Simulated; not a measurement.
Computed with an electronic-structure code (plane waves, PAW, 420 eV cutoff): PBE, scalar-relativistic, no spin polarisation, 12×12×12 k-mesh, Gaussian smearing of 0.05 eV. The datasets are the program's generated set soft_2.

A crystal of composition XN, relaxed at this level of theory, gives this pattern between 10° and 80°.

Cu Kα1 powder pattern (kinematic, no thermal factors).
2θ (°) (relative intensity): 29.90 (100), 34.66 (66), 49.82 (48), 59.20 (48), 62.12 (17), 73.13 (8)

Task: Which lattice and cell does the pattern come from?

Result: Cubic, space group Fm-3m (No. 225), a = 5.172 Å, b = 5.172 Å, c = 5.172 Å, α = 90.00°, β = 90.00°, γ = 90.00°. The line positions fix the lattice at most, not the space group, and lines under 1 % of the strongest aren't listed; this is the group of the computed cell.

A compound XN has these computed properties.

```json
{"Band gap": "zero (metallic)", "Density of states at the Fermi level": "0.56 states/(eV·atom)", "Bader charges": "X 1.85; N -1.85 e", "f electrons (orthogonalised atomic orbitals)": "X 0.66", "Formation energy from the elements (0 K, uncorrected)": "-1.54 eV/atom", "Bulk modulus (Birch–Murnaghan)": "178 GPa", "Pressure derivative B0′": "4.3"}
```

Sites: X on 4b, N on 4a.

Task: Which element is X?
A. Ac
B. Th
C. Ra
D. Pa

Result: B. X is Th, so the compound is ThN.

The start was a prototype's sites filled with these elements; the Crystallography Open Database holds the compound in this structure.

No spin–orbit coupling, a notable omission for heavy elements. The cell is a metal with an odd number of electrons, and spin polarisation wasn't tried.

Wall-clock times with 2 atoms in the input, where recorded: PBE fixed-volume relaxation (7 runs), 3.8 to 5.4 s each; PBE single point, 10 s. They ran on 2 threads (processor not recorded). The times give a sense of scale, and aren't a controlled comparison. The program was a development build.
